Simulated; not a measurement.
Free-standing sheet of ZrSeS (a trial structure of the 1H type), relaxed with PBE+D3(BJ):

```yaml
crystal:
  lattice:
    - [3.60337, 0.00000, 0.00000]
    - [-1.80168, 3.12061, 0.00000]
    - [0.00000, 0.00000, 32.00000]
  periodic: [true, true, false]
  atoms:
    - { symbol: Zr, position: [0.00000, 0.00000, 0.50259] }
    - { symbol: S, position: [0.33333, 0.66667, 0.54968] }
    - { symbol: Se, position: [0.33333, 0.66667, 0.44773] }
```

The first numbers come from DFT PBE+D3(BJ), scalar-relativistic, plane waves, PAW. Cutoff 420 eV; k points 9×9×1 on the computed 3-atom cell (Γ-centred); Gaussian smearing, width 0.02 eV; no spin polarisation. The sheet is isolated along c (Coulomb cut-off).

```json
{"Band gap on the sampled k points": "0.92 eV", "Least direct gap": "1.21 eV", "Ionisation potential from the Kohn-Sham band edge": "6.48 eV (top face), 6.55 eV (bottom face)", "Electron affinity from the Kohn-Sham band edge": "5.56 eV (top face), 5.64 eV (bottom face)"}
```

(1) What does PBE+D3(BJ) with spin-orbit coupling give at the same atoms (9×9×1 mesh, 420 eV)?

Answers

(1) Band gap on the sampled k points 0.85 eV; least direct gap 1.14 eV; ionisation potential from the Kohn-Sham band edge 6.42 eV (top face), 6.49 eV (bottom face); electron affinity from the Kohn-Sham band edge 5.56 eV (top face), 5.63 eV (bottom face).

Wall time of the runs with 3 atoms in the input: PBE+D3(BJ) cell relaxation, 52 s; PBE+D3(BJ) single point with spin-orbit coupling, 3.1 min. They ran on one thread (processor not recorded). This isn't a like-for-like benchmark. The program was a development build.
